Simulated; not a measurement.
6 insulators and semiconductors (one withheld from the table), relaxed with r2SCAN and computed in a plane-wave code, in order of their electronic dielectric constant. Calculated for a static, non-magnetic cell.

```tsv
solid	mean ε∞, r2SCAN	gap, r2SCAN (eV)	gap, HSE06 (eV)	gap, PBE0 (eV)	PBE0 − HSE06 (eV)
ZnF2 (rutile)	2.4	4.28	6.16	6.90	+0.74
Rb2O (antifluorite)	3.2	1.82	2.68	3.40	+0.72
TlCl (CsCl type)	4.9	2.51	2.85	3.50	+0.65
CdS (zincblende)	5.5	1.54	2.11	2.75	+0.64
TiO2 (anatase)	6.0	2.53	3.64	4.38	+0.74
```

**Question.** AgI (zincblende) has a = 6.577 Å and an r2SCAN gap of 1.82 eV. Estimate its row.

**Answer.**
```csv
solid,"mean ε∞, r2SCAN","gap, r2SCAN (eV)","gap, HSE06 (eV)","gap, PBE0 (eV)",PBE0 − HSE06 (eV)
AgI (zincblende),4.6,1.82,2.51,3.18,+0.67
```

HSE06 opens the r2SCAN gap by 0.34 to 1.88 eV; the correlation with 1/ε∞ is 0.76, and six solids can't settle a trend.

Spin-orbit coupling is left out; in compounds of Pb, Bi, Tl or Hg it can lower a gap by up to about 1 eV, split its edges or invert the bands.

The meshes of the hybrids are coarse, so their gaps aren't converged to the digits shown.

Cost: 45 timed runs behind this (inputs of 2 to 6 atoms) took 1.1 to 93 s of wall time each (median 20 s), on 2 to 8 threads of various AMD EPYC, Arm Neoverse and Intel Xeon processors (where recorded). Some hosts were shared, and the program was a development build.
